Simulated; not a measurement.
**Squeezing ScAg2**

```yaml
crystal:
  lattice:
    - [-1.77035, 1.77035, 4.45706]
    - [1.77035, -1.77035, 4.45706]
    - [1.77035, 1.77035, -4.45706]
  atoms:
    - { symbol: Sc, position: [0.00000, 0.00000, 0.00000] }
    - { symbol: Ag, position: [0.66633, 0.66633, 0.00000] }
    - { symbol: Ag, position: [0.33367, 0.33367, 0.00000] }
```

The base volume is that of a database entry, with shape and atoms relaxed on PAW files at held volume, so it needn't be at zero pressure; the structure needn't be the stable phase, at rest or compressed.

Its volume is scaled, and at each volume shape and atoms are relaxed on PAW files; all methods then take that cell.

Computed with an electronic-structure code; functional PBE, scalar-relativistic. Settings: a Γ-centred 14×14×14 k mesh, Fermi–Dirac smearing of 0.05 eV, no spin polarisation. Methods: LAPW: all electrons, basis error target 1 meV/atom; PAW: frozen-core files, cutoff 420 eV; crystal datasets: all electrons, by PAW datasets that the program makes for each cell.

Energies are extrapolated to zero smearing and count from the unscaled cell; pressure is positive in compression; gaps take the mesh and a band path. No temperature or zero-point motion is included.

The structure type is held throughout; the real material can change phase at far lower pressure.

```tsv
V/V0	V (Å³/atom)	P LAPW (GPa)	ΔE LAPW (eV/atom)	P PAW − LAPW (GPa)	ΔE PAW − LAPW (meV/atom)	space group	shortest distance (Å)
1.00	18.63	1.97	0.000	0.00	0.0	I4/mmm	2.910
0.75	13.97	58.1	0.675	0.06	0.8	I4/mmm	2.639
0.70	13.04	83.9	1.084	0.07	1.1	I4/mmm	?
0.50	9.31	344.8	5.376	0.02	3.0	I4/mmm	2.293
```

(1) Fill in "shortest distance (Å)" for the row "0.70".

(2) At the smallest volume, how far do crystal datasets lie from LAPW in pressure?

(3) How do the Löwdin populations by LAPW change from the unscaled cell to the last row?

## Answers

(1) 2.578.

(2) crystal datasets: 0.00 GPa, on a LAPW pressure of 344.8 GPa.

(3) Sc 3s 1.98 → 1.92, Sc 4s 0.90 → 0.76, Sc 3d 1.98 → 3.11, Ag 4s 1.98 → 1.93, Ag 5s 1.10 → 0.95, Ag 4d 9.76 → 9.59 electrons an atom. These are projections on the shells that the free atoms fill; 0.48 e a cell lies outside them at the start and 0.34 e at the end.

Cost: 9 timed runs behind this (inputs of 3 atoms) took 4.1 to 63 s of wall time each (median 25 s), on one thread of AMD EPYC 9R45 (Zen 5). Launch command: `dft run input.yaml --threads 1 --pin off --max-ram 3072MiB --backend cpu --events-out ev --progress --plain --runs-dir out`. The hosts were shared, so the times are rough. The program was a development build.
